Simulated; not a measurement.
# SrTiO3 (perovskite): a single-point run

Wanted: a converged single-point run for SrTiO3 (perovskite), and a check of what comes out. The structure is shown as the input types it.

Method: DFT PBE, scalar-relativistic, plane waves, PAW.

## Step 1: Starting point

The structure is cubic, space group Pm-3m (No. 221). The conventional cell has a = 3.905 Å, b = 3.905 Å, c = 3.905 Å, α = 90.00°, β = 90.00°, γ = 90.00°. Sr (site symmetry m-3m) is surrounded by 12 O at 2.76 Å. Around Ti (site symmetry m-3m) lie 6 O at 1.95 Å. O (site symmetry 4/mmm) is surrounded by 2 Ti at 1.95 Å and 4 Sr at 2.76 Å.

As a file:

```xyz
5
Lattice="3.9050 0.0000 0.0000 0.0000 3.9050 0.0000 0.0000 0.0000 3.9050" Properties=species:S:1:pos:R:3 pbc="T T T"
Sr    0.0000    0.0000    0.0000
Ti    1.9525    1.9525    1.9525
O     0.0000    1.9525    1.9525
O     1.9525    1.9525    0.0000
O     1.9525    0.0000    1.9525
```

## Step 2: The calculation

The input, input.yaml:

```yaml
crystal:
  lattice:
    - [3.9050012542, 0.0, 0.0]
    - [0.0, 3.9050012542, 0.0]
    - [0.0, 0.0, 3.9050012542]
  atoms:
    - { symbol: Sr, position: [0.0, 0.0, 0.0] }
    - { symbol: Ti, position: [0.5, 0.5, 0.5] }
    - { symbol: O, position: [0.0, 0.5, 0.5] }
    - { symbol: O, position: [0.5, 0.5, 0.0] }
    - { symbol: O, position: [0.5, 0.0, 0.5] }
basis:
  ecutwfc: 420
  ecutrho_ratio: 4
kpoints:
  mp_grid: { grid: [6, 6, 6] }
hamiltonian:
  xc: pbe
scf:
  occupations: { method: fixed }
  max_iter: 50
output:
  forces: true
  stress: true
```

On the command line:

```
dft run input.yaml --threads 4 --pin off --max-ram 8192MiB --backend cpu --events-out ev --progress --plain --runs-dir out
```

What happens when this is run?

The run converged and reported no error. That alone doesn't make the input a sound one.

Fixed occupations are right only where a gap separates filled from empty bands at every k-point. This system has one (1.89 eV on the mesh), so they are sound here.

The occupations need no remedy; a run with other occupations serves as a check.

Of two timed runs behind this (inputs of 5 atoms), the shorter needed 0.7 s of wall time and the longer 0.95 s, on 4 threads of Arm Neoverse V1. Among them: PBE single point, 0.95 s. The hosts were shared, so the times are rough. The program was a development build.
